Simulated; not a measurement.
Method: DFT PBE, scalar-relativistic, plane waves, PAW. Settings: cutoff 420 eV, Γ-centred meshes spaced at most about 0.3 Å⁻¹, and about 0.25 Å⁻¹ or finer for metals (2π included), Gaussian smearing. No spin polarisation.

All energies are static (0 K, no zero-point motion).

Two relaxed structures of Hf3ZrTe8:

A.

```
Zr Hf Te
1.0
     9.94410    0.00000    0.00000
     0.00000    3.96916    0.00000
    -0.37505    0.00000    9.94408
Zr Hf Te
1 3 8
Direct
  0.50000 0.50000 0.50000
  0.74944 0.00000 0.74925
  0.00000 0.50000 0.00000
  0.25056 0.00000 0.25075
  0.79286 0.00000 0.03981
  0.04276 0.50000 0.28980
  0.29019 0.00000 0.54010
  0.54304 0.50000 0.79170
  0.45696 0.50000 0.20830
  0.70981 0.00000 0.45990
  0.95724 0.50000 0.71020
  0.20714 0.00000 0.96019
```

B.

```
Zr Hf Te
1.0
     7.15902   -3.97689    0.00000
     7.15902    3.97689    0.00000
    -0.00402    0.00000    6.89034
Zr Hf Te
1 3 8
Direct
  0.50000 0.50000 0.00000
  0.00000 0.00000 0.00000
  0.74953 0.25047 0.50000
  0.25047 0.74953 0.50000
  0.12364 0.12364 0.33319
  0.62441 0.62441 0.33552
  0.87586 0.37276 0.83225
  0.37276 0.87586 0.83225
  0.12414 0.62724 0.16775
  0.62724 0.12414 0.16775
  0.87636 0.87636 0.66682
  0.37559 0.37559 0.66448
```

Question: Which arrangement of the elements on these sites is preferred, and by what margin?

Answer: They are level within the accuracy (under 1 meV/atom apart). The two share one framework of sites and differ in which element sits where. A has Zr and Hf ordered on cadmium iodide sites, space group P2/m (No. 10), 32.7 Å³/atom and no gap on its mesh; B has Zr and Hf ordered on cadmium iodide sites, space group C2/m (No. 12), 32.7 Å³/atom and no gap. Counting Te atoms around Hf and Zr (those within 1.25 times the shortest such distance or 1.15 times the sum of covalent radii, 1.27 where that leaves under three), A and B both have Hf 6, Zr 6. Both come from invented guesses. Shaken at random and relaxed again, A came back.

The k mesh leaves some 4 meV/atom of noise in the energy of each metallic cell. No dispersion correction is applied, so the spacing and binding between layers, chains or molecules are poorly described (P2/m, C2/m), and this can change margins and order among such cells. Spin–orbit coupling, which can matter for Hf and Te, is left out. Cells without such a test can be saddle points.
